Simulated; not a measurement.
# CsTlCl3: a short molecular-dynamics run

A trajectory of CsTlCl3, a partly substituted structure with 10 atoms that was not relaxed first: 30 steps of 1 fs at constant energy, with velocities drawn for 300 K.

All numbers below are computed with an electronic-structure code (DFT PBEsol, plane waves, PAW, scalar-relativistic, no spin polarisation).

## 1. Starting point

The cell holds 10 atoms (Cl6Cs2Tl2): a = 7.683 Å, b = 7.578 Å, c = 6.769 Å, α = 89.67°, β = 91.39°, γ = 118.28°.

Coordinates:

```
CELL_PARAMETERS angstrom
7.68089 0.14453 -0.09426
-3.71528 6.60507 0.02315
-0.08065 -0.02369 6.76892
ATOMIC_POSITIONS crystal
Cs 0.64982 0.29076 0.24310
Cs 0.30937 0.65748 0.75427
Cl 0.16306 0.83112 0.26227
Cl 0.32178 0.17127 0.74414
Cl 0.14833 0.33155 0.25289
Cl 0.84180 0.15558 0.74535
Cl 0.67339 0.83344 0.22822
Cl 0.85533 0.65352 0.75938
Tl 0.01029 0.99638 0.00059
Tl 0.99725 0.00205 0.47895
```

## 2. Molecular dynamics

Contents of input.yaml:

```yaml
crystal:
  lattice:
    - [7.680889, 0.144527, -0.094256]
    - [-3.715281, 6.605068, 0.023152]
    - [-0.080647, -0.023688, 6.768917]
  atoms:
    - { symbol: Cs, position: [0.649818, 0.290757, 0.243096] }
    - { symbol: Cs, position: [0.30937, 0.657478, 0.754274] }
    - { symbol: Cl, position: [0.163062, 0.831122, 0.262269] }
    - { symbol: Cl, position: [0.321784, 0.171274, 0.744136] }
    - { symbol: Cl, position: [0.148332, 0.331549, 0.25289] }
    - { symbol: Cl, position: [0.841796, 0.155584, 0.745351] }
    - { symbol: Cl, position: [0.673385, 0.833436, 0.228217] }
    - { symbol: Cl, position: [0.855333, 0.653517, 0.759385] }
    - { symbol: Tl, position: [0.010294, 0.996378, 0.000585] }
    - { symbol: Tl, position: [0.997249, 0.002046, 0.478954] }
kpoints:
  mp_grid: { grid: [2, 2, 2] }
magnetization:
  spin_polarized: false
scf:
  occupations: { method: gaussian, width: 0.1 }
hamiltonian:
  pseudopotentials: { kind: paw }
  xc: pbesol
basis:
  ecutwfc: 420
md:
  timestep: 1.0
  n_steps: 30
  ensemble: nve
  temperature: 300.0
  initial_velocities: maxwell_boltzmann
  seed: 570114
```

On the command line:

```
$ dft run input.yaml --threads 2 --pin off --max-ram 2560MiB --backend cpu --events-out ev --progress --plain --runs-dir out
```

Log:

```text
Warning: md: disabling space-group detection — thermal motion breaks the input geometry's symmetry, so no spatial operation reduces the k-mesh or symmetrises the density; time reversal is kept, so that k and −k are solved as one point where they differ and the mesh holds both, and exact exchange and, on two spinor components, a DFT+U term hold to it where the run has them: on two components no moment then forms, and a state that bears one, which a typed moment (crystal.atoms[].spin; refused beside efield: under a hybrid functional) reaches, can lie lower, under hf by electronvolts; crystal.symmetry.detect: false (a key that needs symmetry detection or time reversal refuses this as the deck is read) with time_reversal: false beside it drops time reversal too
Warning: RAYON_NUM_THREADS=2 ignored (pool sized by the plan → 2); use --threads N
Engine: dft, aarch64-unknown-linux-gnu
Pseudopotentials: kind: paw
Pseudopotential: Cs, paw, valence charge 9, recommended cutoff 420 eV (normal), Cs.paw
Pseudopotential: Cl, paw, valence charge 7, recommended cutoff 420 eV (normal), Cl.paw
Pseudopotential: Tl, paw, valence charge 13, recommended cutoff 420 eV (normal), Tl.paw
Functional definition: PBEsol
  exchange = pbesol_x
  correlation = pbesol_c
Crystal: 10 atoms, lattice volume = 346.986 Å³
Basis set: ecut = 420 eV, 6765 PW (Γ), exchange–correlation on 108×108×96 points (8 copies of the dense FFT grid, shifted against one another)
Bands: 53, of which v1, the nominal top of the filled ones, is band 43 counted from 1 (42 counted from 0)
Symmetry: 1 space group operations
k-points: 8
Non-local potential: Cs, projectors of the file, l = 0: 3, l = 1: 2, l = 2: 2, l = 3: 2
Non-local potential: Cl, projectors of the file, l = 0: 2, l = 1: 2, l = 2: 2
Non-local potential: Tl, projectors of the file, l = 0: 2, l = 1: 2, l = 2: 2, l = 3: 1
PAW form: soft (Blöchl's): semilocal exchange-correlation on the pseudo side does not see the compensation charge
PAW frozen core: Cs, regenerated for the run's functional, and the local potential with it (the file was generated under x = pbe(κ = 0.804, μ = 0.2195149727645171), c = pbe(β = 0.06672455060314922))
PAW frozen core: Cl, regenerated for the run's functional, and the local potential with it (the file was generated under x = pbe(κ = 0.804, μ = 0.2195149727645171), c = pbe(β = 0.06672455060314922))
PAW frozen core: Tl, regenerated for the run's functional, and the local potential with it (the file was generated under x = pbe(κ = 0.804, μ = 0.2195149727645171), c = pbe(β = 0.06672455060314922))
PAW one-centre angular grid: Cs, 194 points (default); XC on 64 Gauss nodes
PAW one-centre angular grid: Cl, 110 points (default); XC on 64 Gauss nodes
PAW one-centre angular grid: Tl, 590 points (default); XC on 64 Gauss nodes
Initial density: superposition of atomic densities (neutral atoms: chi_scale 0, normalization atom), corrected by the library's trained network
Initial wavefunctions: pseudopotential atomic-orbital guess
Functional: x = pbesol(κ = 0.804, μ = 0.12345679012345678), c = pbesol(β = 0.046)
SCF iter   1: F=—  HF=-40139.570950 eV  |F-HF|=—  |Δ(HF+E_count)|=         —  Δρ=4.23e-3  dr2=6.76e-2  ethr=1.77e-3  ⟨swp⟩=7.4  Hψ=1928  notcnv=0  defer=19
preconditioner: auto → LDOS  [insulator: Δε(μ)=0.248 eV  Ē_g=11.759 eV  σ=0.100 eV  W_gap=0.61  n_scr=70 (ndim 8)  ℏωp=18.1 eV  f_vac=0.086  D(μ)=4.86/eV (n_scr^D=20)  ε∞_Penn≈3.4  β→1.0]
SCF iter   2: F=—  HF=-40139.554713 eV  |F-HF|=—  |Δ(HF+E_count)|=   1.62e-2  Δρ=1.66e-3  dr2=1.74e-2  ethr=7.86e-5  ⟨swp⟩=2.0  Hψ=817  notcnv=0  defer=28
SCF iter   3: F=—  HF=-40139.551049 eV  |F-HF|=—  |Δ(HF+E_count)|=   3.66e-3  Δρ=1.01e-3  dr2=4.31e-3  ethr=2.02e-5  ⟨swp⟩=2.4  Hψ=731  notcnv=0  defer=28
SCF iter   4: F=—  HF=-40139.550194 eV  |F-HF|=—  |Δ(HF+E_count)|=   8.56e-4  Δρ=5.24e-4  dr2=2.20e-3  ethr=5.01e-6  ⟨swp⟩=2.0  Hψ=613  notcnv=0  defer=28
SCF iter   5: F=—  HF=-40139.549664 eV  |F-HF|=—  |Δ(HF+E_count)|=   5.30e-4  Δρ=1.85e-4  dr2=2.28e-4  ethr=2.56e-6  ⟨swp⟩=2.0  Hψ=539  notcnv=0  defer=28
SCF iter   6: F=—  HF=-40139.549568 eV  |F-HF|=—  |Δ(HF+E_count)|=   9.59e-5  Δρ=5.56e-5  dr2=1.57e-5  ethr=2.65e-7  ⟨swp⟩=2.0  Hψ=713  notcnv=0  defer=28
SCF iter   7: F=—  HF=-40139.549576 eV  |F-HF|=—  |Δ(HF+E_count)|=   7.71e-6  Δρ=2.02e-5  dr2=2.99e-6  ethr=1.83e-8  ⟨swp⟩=2.0  Hψ=646  notcnv=0  defer=28
SCF iter   8: F=—  HF=-40139.549711 eV  |F-HF|=—  |Δ(HF+E_count)|=   1.35e-4  Δρ=8.05e-6  dr2=5.07e-7  ethr=3.47e-9  ⟨swp⟩=2.2  Hψ=681  notcnv=0  defer=28
SCF iter   9: F=—  HF=-40139.549711 eV  |F-HF|=—  |Δ(HF+E_count)|=   1.13e-7  Δρ=2.71e-6  dr2=5.47e-8  ethr=5.90e-10  ⟨swp⟩=2.0  Hψ=701  notcnv=0  defer=28
SCF iter  10: F=-40139.549711 eV  HF=-40139.549711 eV  |F-HF|=2.34e-9  |Δ(HF+E_count)|=   9.28e-9  Δρ=9.01e-7  dr2=5.09e-9  ethr=1.16e-11  ⟨swp⟩=4.0  Hψ=1493  notcnv=0
SCF 1 converged in 10 iterations: F = -40139.549711 eV  dr2 = 5.09e-9
md step     0: t =     0.00 fs  T =   300.0 K  F+E_penalty+E_count = -40139.54971088 eV  E_kin = 0.349002 eV  conserved = -40139.20070888 eV  (10 SCF iters)
[... 13 lines left out ...]
md step     1: t =     1.00 fs  T =   295.3 K  F+E_penalty+E_count = -40139.54427762 eV  E_kin = 0.343570 eV  conserved = -40139.20070739 eV  (8 SCF iters)
[... 11 lines left out ...]
md step     2: t =     2.00 fs  T =   291.0 K  F+E_penalty+E_count = -40139.53922334 eV  E_kin = 0.338517 eV  conserved = -40139.20070605 eV  (8 SCF iters)
[... 1 line left out ...]
md step     3: t =     3.00 fs  T =   287.0 K  F+E_penalty+E_count = -40139.53457027 eV  E_kin = 0.333865 eV  conserved = -40139.20070487 eV  (8 SCF iters)
md step     4: t =     4.00 fs  T =   283.4 K  F+E_penalty+E_count = -40139.53033815 eV  E_kin = 0.329634 eV  conserved = -40139.20070388 eV  (8 SCF iters)
md step     5: t =     5.00 fs  T =   280.1 K  F+E_penalty+E_count = -40139.52654409 eV  E_kin = 0.325841 eV  conserved = -40139.20070305 eV  (2 SCF iters)
md step     6: t =     6.00 fs  T =   277.2 K  F+E_penalty+E_count = -40139.52320237 eV  E_kin = 0.322500 eV  conserved = -40139.20070233 eV  (3 SCF iters)
md step     7: t =     7.00 fs  T =   274.7 K  F+E_penalty+E_count = -40139.52032441 eV  E_kin = 0.319623 eV  conserved = -40139.20070175 eV  (2 SCF iters)
md step     8: t =     8.00 fs  T =   272.7 K  F+E_penalty+E_count = -40139.51791864 eV  E_kin = 0.317217 eV  conserved = -40139.20070139 eV  (3 SCF iters)
md step     9: t =     9.00 fs  T =   271.0 K  F+E_penalty+E_count = -40139.51599049 eV  E_kin = 0.315289 eV  conserved = -40139.20070123 eV  (2 SCF iters)
md step    10: t =    10.00 fs  T =   269.8 K  F+E_penalty+E_count = -40139.51454230 eV  E_kin = 0.313841 eV  conserved = -40139.20070133 eV  (8 SCF iters)
md step    11: t =    11.00 fs  T =   268.9 K  F+E_penalty+E_count = -40139.51357339 eV  E_kin = 0.312872 eV  conserved = -40139.20070164 eV  (3 SCF iters)
md step    12: t =    12.00 fs  T =   268.5 K  F+E_penalty+E_count = -40139.51308004 eV  E_kin = 0.312378 eV  conserved = -40139.20070204 eV  (2 SCF iters)
md step    13: t =    13.00 fs  T =   268.5 K  F+E_penalty+E_count = -40139.51305556 eV  E_kin = 0.312353 eV  conserved = -40139.20070262 eV  (4 SCF iters)
md step    14: t =    14.00 fs  T =   268.9 K  F+E_penalty+E_count = -40139.51349038 eV  E_kin = 0.312787 eV  conserved = -40139.20070335 eV  (2 SCF iters)
md step    15: t =    15.00 fs  T =   269.6 K  F+E_penalty+E_count = -40139.51437211 eV  E_kin = 0.313668 eV  conserved = -40139.20070431 eV  (2 SCF iters)
md step    16: t =    16.00 fs  T =   270.8 K  F+E_penalty+E_count = -40139.51568576 eV  E_kin = 0.314980 eV  conserved = -40139.20070539 eV  (3 SCF iters)
md step    17: t =    17.00 fs  T =   272.2 K  F+E_penalty+E_count = -40139.51741378 eV  E_kin = 0.316707 eV  conserved = -40139.20070655 eV  (2 SCF iters)
md step    18: t =    18.00 fs  T =   274.1 K  F+E_penalty+E_count = -40139.51953631 eV  E_kin = 0.318828 eV  conserved = -40139.20070791 eV  (3 SCF iters)
md step    19: t =    19.00 fs  T =   276.2 K  F+E_penalty+E_count = -40139.52203133 eV  E_kin = 0.321322 eV  conserved = -40139.20070943 eV  (2 SCF iters)
md step    20: t =    20.00 fs  T =   278.6 K  F+E_penalty+E_count = -40139.52487488 eV  E_kin = 0.324164 eV  conserved = -40139.20071112 eV  (8 SCF iters)
md step    21: t =    21.00 fs  T =   281.4 K  F+E_penalty+E_count = -40139.52804124 eV  E_kin = 0.327328 eV  conserved = -40139.20071290 eV  (3 SCF iters)
md step    22: t =    22.00 fs  T =   284.3 K  F+E_penalty+E_count = -40139.53150320 eV  E_kin = 0.330789 eV  conserved = -40139.20071467 eV  (2 SCF iters)
md step    23: t =    23.00 fs  T =   287.5 K  F+E_penalty+E_count = -40139.53523228 eV  E_kin = 0.334516 eV  conserved = -40139.20071648 eV  (3 SCF iters)
md step    24: t =    24.00 fs  T =   291.0 K  F+E_penalty+E_count = -40139.53919893 eV  E_kin = 0.338481 eV  conserved = -40139.20071838 eV  (2 SCF iters)
md step    25: t =    25.00 fs  T =   294.5 K  F+E_penalty+E_count = -40139.54337283 eV  E_kin = 0.342653 eV  conserved = -40139.20072031 eV  (3 SCF iters)
md step    26: t =    26.00 fs  T =   298.3 K  F+E_penalty+E_count = -40139.54772307 eV  E_kin = 0.347001 eV  conserved = -40139.20072227 eV  (2 SCF iters)
md step    27: t =    27.00 fs  T =   302.1 K  F+E_penalty+E_count = -40139.55221844 eV  E_kin = 0.351494 eV  conserved = -40139.20072422 eV  (3 SCF iters)
md step    28: t =    28.00 fs  T =   306.1 K  F+E_penalty+E_count = -40139.55682760 eV  E_kin = 0.356101 eV  conserved = -40139.20072615 eV  (2 SCF iters)
md step    29: t =    29.00 fs  T =   310.1 K  F+E_penalty+E_count = -40139.56151936 eV  E_kin = 0.360791 eV  conserved = -40139.20072803 eV  (2 SCF iters)
[... 11 lines left out ...]
md step    30: t =    30.00 fs  T =   314.2 K  F+E_penalty+E_count = -40139.56626287 eV  E_kin = 0.365533 eV  conserved = -40139.20072994 eV  (8 SCF iters)
SCF converged after 8 iterations
Free energy (F): -40139.566263 eV
Harris-Foulkes:  -40139.566263 eV  (|F-HF|=1.96e-9)
Internal energy: -40139.544947 eV  (E = F + TS)
E sigma→0 (E₀):  -40139.555605 eV
Entropy (-TS):   -0.021316 eV (-2.132 meV/atom)
Fermi energy:    3.548111 eV
--- Per-component energies (eV) ---
  E_band       = -369.298455
  E_kinetic    = 1917.297300
  E_local      = -5386.946343  (includes V_loc(G=0)·N_el)
  E_nonlocal   = 877.024658
  E_hartree    = 2032.392156
  E_xc         = -1435.236829
  E_vxc        = -1260.173945  (∫ρ·V_xc dr)
  E_paw        = -33857.097493  (= ΣΔE_a)
  E_vpaw       = -581.285066  (= ΣTr[D̂ρ^β])
  E_aug_tail   = 0.000632  (compensation charges beyond the density's cutoff)
  E_ewald      = -4287.814470
  E_core_change = 0.835443  (= ΣΔE_core)
  E_smearing   = -0.021316  (= −TS)
  E_closure    = 0.000000  (closes the sum)
  Σ components = -40139.566263   (vs F -40139.566263, Δ=0.00e0)
--- Forces (eV/Å), atoms counted from 1 ---
  atom   1  Cs    -0.03537527     0.14137187     0.02034059
  atom   2  Cs     0.02373929    -0.02257279    -0.04419176
  atom   3  Cl     0.33385156    -0.13052846     0.12180312
  atom   4  Cl     0.55433686     0.18797005    -0.11063482
  atom   5  Cl     0.08981854     0.31432916    -0.13722979
  atom   6  Cl    -0.45292025     0.14939617    -0.32611543
  atom   7  Cl    -0.18652983    -0.13869377     0.27827839
  atom   8  Cl     0.02958690     0.30716418    -0.20163945
  atom   9  Tl    -0.04625653    -0.32857458    -0.35085407
  atom  10  Tl    -0.31025317    -0.47985820     0.75022611
  max |Σ_I F_I| component: 1.71e-5 eV/Å
--- MD trajectory: 30 steps, t = 0.0 → 30.0 fs ---
  final state: T = 314.2 K   F+E_penalty+E_count = -40139.56626287 eV   E_kin = 0.365533 eV
  conserved energy: peak-to-peak 2.871e-5 eV (2.871e-6 eV/atom) over 30.0 fs
```

Wall time 2.5 min (2 threads of an Arm CPU, shared host); peak memory 0.81 GiB.

## 3. What the atoms did

The trajectory, every 2 steps (energies from step 0); msd is the mean square displacement from the start, the centre of mass held:

```tsv
time (fs)	T (K)	potential energy change (meV/atom)	total energy change (meV/atom)	msd Cl (Å²)	msd Tl (Å²)	msd Cs (Å²)
0.0	300	0.0	0.00	0.000	0.000	0.000
2.0	291	1.0	0.00	0.000	0.000	0.000
4.0	283	1.9	0.00	0.000	0.000	0.000
6.0	277	2.7	0.00	0.001	0.000	0.000
8.0	273	3.2	0.00	0.001	0.000	0.000
10.0	270	3.5	0.00	0.002	0.000	0.000
12.0	269	3.7	0.00	0.003	0.000	0.000
14.0	269	3.6	0.00	0.004	0.001	0.000
16.0	271	3.4	0.00	0.005	0.001	0.001
18.0	274	3.0	0.00	0.007	0.001	0.001
20.0	279	2.5	0.00	0.008	0.001	0.001
22.0	284	1.8	0.00	0.010	0.001	0.001
24.0	291	1.1	0.00	0.012	0.001	0.001
26.0	298	0.2	0.00	0.014	0.002	0.001
28.0	306	-0.7	0.00	0.016	0.002	0.002
30.0	314	-1.7	0.00	0.019	0.002	0.002
```

time (fs), T (K) and a bar:
```
      0.0        300 #####################
      1.0        295 ##################
      3.0        287 ############
      4.0        283 ##########
      5.0        280 ########
      7.0        275 ####
      8.0        273 ###
      9.0        271 ##
     10.0        270 #
     12.0        269 
     13.0        268 
     14.0        269 
     16.0        271 #
     17.0        272 ##
     18.0        274 ####
     20.0        279 #######
     21.0        281 ########
     22.0        284 ##########
     23.0        288 #############
     25.0        295 #################
     26.0        298 ####################
     27.0        302 ######################
     29.0        310 ###########################
     30.0        314 ##############################
```

Pair distribution over the second half of the run:

```tsv
r (Å)	g Cl–Cl	g Cs–Cl	g Cl–Tl
0.68	0.00	0.00	0.00
0.84	0.00	0.00	0.00
1.00	0.00	0.00	0.00
1.16	0.00	0.00	0.00
1.32	0.00	0.00	0.00
1.48	0.00	0.00	0.00
1.64	0.00	0.00	0.00
1.80	0.00	0.00	0.00
1.96	0.00	0.00	0.00
2.12	0.00	0.00	0.00
2.28	0.00	0.00	0.00
2.44	0.00	0.00	0.00
2.60	0.00	0.00	4.06
2.76	0.00	0.00	13.27
2.92	0.00	0.00	4.28
3.08	0.00	0.00	0.80
3.24	0.00	0.00	0.00
```

First peaks of g(r), and the mean number of second-named atoms round a first-named one up to the next minimum:

```tsv
pair	peak (Å)	height	minimum (Å)	neighbours
Cl–Tl	2.76	13.3	-	-
```

## 4. Frames from the trajectory

Extended XYZ, with forces in eV/Å:

```xyz
10
Lattice="7.681 0.145 -0.094 -3.715 6.605 0.023 -0.081 -0.024 6.769" Properties=species:S:1:pos:R:3:forces:R:3 pbc="T T T" time_fs=4.0 T=283 dE=0.0194
Cs    3.893    2.004    1.586   -0.022    0.128   -0.007
Cs   -0.126    4.368    5.096    0.055   -0.036   -0.011
Cl   -1.854    5.505    1.783    0.779   -0.385   -0.020
Cl    1.758    1.168    5.001    0.470    0.183    0.008
Cl   -0.139    2.201    1.729    0.003    0.476   -0.130
Cl    5.833    1.131    4.977   -0.614    0.283   -0.087
Cl    2.059    5.600    1.495   -0.407   -0.210    0.039
Cl    4.067    4.413    5.072   -0.013    0.104   -0.110
Tl   -3.623    6.589    0.026   -0.092   -0.213   -0.637
Tl    7.620    0.145    3.145   -0.159   -0.329    0.955
10
Lattice="7.681 0.145 -0.094 -3.715 6.605 0.023 -0.081 -0.024 6.769" Properties=species:S:1:pos:R:3:forces:R:3 pbc="T T T" time_fs=8.0 T=273 dE=0.0318
Cs    3.895    2.000    1.581   -0.021    0.132   -0.003
Cs   -0.125    4.366    5.100    0.048   -0.035   -0.016
Cl   -1.849    5.501    1.787    0.759   -0.372    0.000
Cl    1.743    1.176    4.992    0.514    0.201   -0.013
Cl   -0.164    2.198    1.752    0.010    0.497   -0.140
Cl    5.836    1.132    4.984   -0.621    0.278   -0.141
Cl    2.058    5.602    1.490   -0.399   -0.211    0.082
Cl    4.053    4.404    5.068   -0.003    0.133   -0.123
Tl   -3.624    6.595    0.026   -0.083   -0.249   -0.613
Tl    7.627    0.143    3.143   -0.203   -0.375    0.967
10
Lattice="7.681 0.145 -0.094 -3.715 6.605 0.023 -0.081 -0.024 6.769" Properties=species:S:1:pos:R:3:forces:R:3 pbc="T T T" time_fs=11.0 T=269 dE=0.0361
Cs    3.896    1.996    1.578   -0.021    0.135    0.000
Cs   -0.124    4.365    5.103    0.044   -0.034   -0.020
Cl   -1.842    5.497    1.790    0.729   -0.354    0.016
Cl    1.733    1.183    4.985    0.540    0.211   -0.028
Cl   -0.184    2.198    1.769    0.016    0.502   -0.147
Cl    5.837    1.133    4.988   -0.619    0.271   -0.178
Cl    2.057    5.603    1.486   -0.386   -0.208    0.113
Cl    4.042    4.398    5.065    0.004    0.156   -0.133
Tl   -3.624    6.600    0.025   -0.076   -0.273   -0.588
Tl    7.632    0.142    3.143   -0.231   -0.407    0.965
10
Lattice="7.681 0.145 -0.094 -3.715 6.605 0.023 -0.081 -0.024 6.769" Properties=species:S:1:pos:R:3:forces:R:3 pbc="T T T" time_fs=15.0 T=270 dE=0.0353
Cs    3.897    1.992    1.573   -0.022    0.138    0.004
Cs   -0.122    4.363    5.107    0.038   -0.032   -0.026
Cl   -1.831    5.490    1.794    0.672   -0.321    0.038
Cl    1.721    1.193    4.976    0.566    0.220   -0.048
Cl   -0.209    2.199    1.791    0.026    0.493   -0.152
Cl    5.835    1.136    4.994   -0.606    0.255   -0.223
Cl    2.053    5.604    1.481   -0.359   -0.201    0.153
Cl    4.029    4.390    5.061    0.012    0.188   -0.146
Tl   -3.625    6.605    0.024   -0.066   -0.298   -0.546
Tl    7.639    0.140    3.142   -0.261   -0.442    0.945
10
Lattice="7.681 0.145 -0.094 -3.715 6.605 0.023 -0.081 -0.024 6.769" Properties=species:S:1:pos:R:3:forces:R:3 pbc="T T T" time_fs=19.0 T=276 dE=0.0277
Cs    3.899    1.988    1.568   -0.024    0.141    0.008
Cs   -0.121    4.362    5.111    0.034   -0.030   -0.031
Cl   -1.817    5.482    1.798    0.597   -0.279    0.061
Cl    1.712    1.204    4.966    0.579    0.221   -0.066
Cl   -0.235    2.202    1.813    0.039    0.467   -0.153
Cl    5.830    1.140    4.999   -0.581    0.234   -0.261
Cl    2.049    5.603    1.477   -0.323   -0.188    0.190
Cl    4.015    4.383    5.056    0.018    0.220   -0.160
Tl   -3.626    6.611    0.022   -0.057   -0.317   -0.497
Tl    7.645    0.138    3.142   -0.283   -0.468    0.910
10
Lattice="7.681 0.145 -0.094 -3.715 6.605 0.023 -0.081 -0.024 6.769" Properties=species:S:1:pos:R:3:forces:R:3 pbc="T T T" time_fs=22.0 T=284 dE=0.0182
Cs    3.900    1.985    1.564   -0.026    0.142    0.011
Cs   -0.120    4.360    5.115    0.031   -0.028   -0.034
Cl   -1.805    5.475    1.801    0.532   -0.242    0.078
Cl    1.708    1.213    4.959    0.581    0.218   -0.080
Cl   -0.254    2.206    1.829    0.050    0.436   -0.152
Cl    5.825    1.144    5.002   -0.554    0.214   -0.285
Cl    2.044    5.603    1.475   -0.290   -0.177    0.217
Cl    4.004    4.379    5.051    0.022    0.244   -0.171
Tl   -3.627    6.615    0.021   -0.051   -0.326   -0.458
Tl    7.650    0.136    3.142   -0.294   -0.480    0.874
10
Lattice="7.681 0.145 -0.094 -3.715 6.605 0.023 -0.081 -0.024 6.769" Properties=species:S:1:pos:R:3:forces:R:3 pbc="T T T" time_fs=26.0 T=298 dE=0.0020
Cs    3.901    1.982    1.559   -0.030    0.142    0.016
Cs   -0.118    4.359    5.119    0.027   -0.026   -0.039
Cl   -1.786    5.465    1.806    0.436   -0.188    0.100
Cl    1.703    1.226    4.949    0.574    0.206   -0.096
Cl   -0.279    2.213    1.849    0.068    0.381   -0.146
Cl    5.817    1.149    5.004   -0.508    0.184   -0.310
Cl    2.037    5.601    1.472   -0.241   -0.159    0.249
Cl    3.991    4.374    5.045    0.026    0.276   -0.186
Tl   -3.627    6.620    0.019   -0.047   -0.331   -0.404
Tl    7.656    0.133    3.144   -0.305   -0.486    0.816
10
Lattice="7.681 0.145 -0.094 -3.715 6.605 0.023 -0.081 -0.024 6.769" Properties=species:S:1:pos:R:3:forces:R:3 pbc="T T T" time_fs=30.0 T=314 dE=-0.0166
Cs    3.903    1.978    1.555   -0.035    0.141    0.020
Cs   -0.117    4.357    5.123    0.024   -0.023   -0.044
Cl   -1.766    5.455    1.811    0.334   -0.131    0.122
Cl    1.701    1.239    4.938    0.554    0.188   -0.111
Cl   -0.304    2.222    1.868    0.090    0.314   -0.137
Cl    5.806    1.156    5.006   -0.453    0.149   -0.326
Cl    2.028    5.599    1.471   -0.187   -0.139    0.278
Cl    3.977    4.370    5.038    0.030    0.307   -0.202
Tl   -3.628    6.625    0.016   -0.046   -0.329   -0.351
Tl    7.662    0.129    3.145   -0.310   -0.480    0.750
```

## 5. Outcome

| quantity | value |
| --- | --- |
| length | 30 steps of 1 fs |
| temperature, first and last step | 300 and 314 K |
| temperature, second half | mean 288 K, from 270 to 314 K |
| potential energy, second half | +1 meV/atom from the start |
| largest change of the total energy | 0.00 meV/atom |
| mean square displacement, second half | Cl 0.011, Tl 0.001, Cs 0.001 Å² |

In words: The temperature starts at 300 K and averages 288 K in the second half, where it still rises, from 270 to 314 K. The total energy strays from its start by at most 0.00 meV/atom, under 0.1 % of the mean kinetic energy, so a step of 1 fs is short enough over this time. The farthest move is 0.25 Å, and the typical spacing of atoms 2.7 Å: no atom has changed site so far. A run of 30 fs with 10 atoms shows the motion but fixes no equilibrium value. The k-mesh is coarse for this cell.
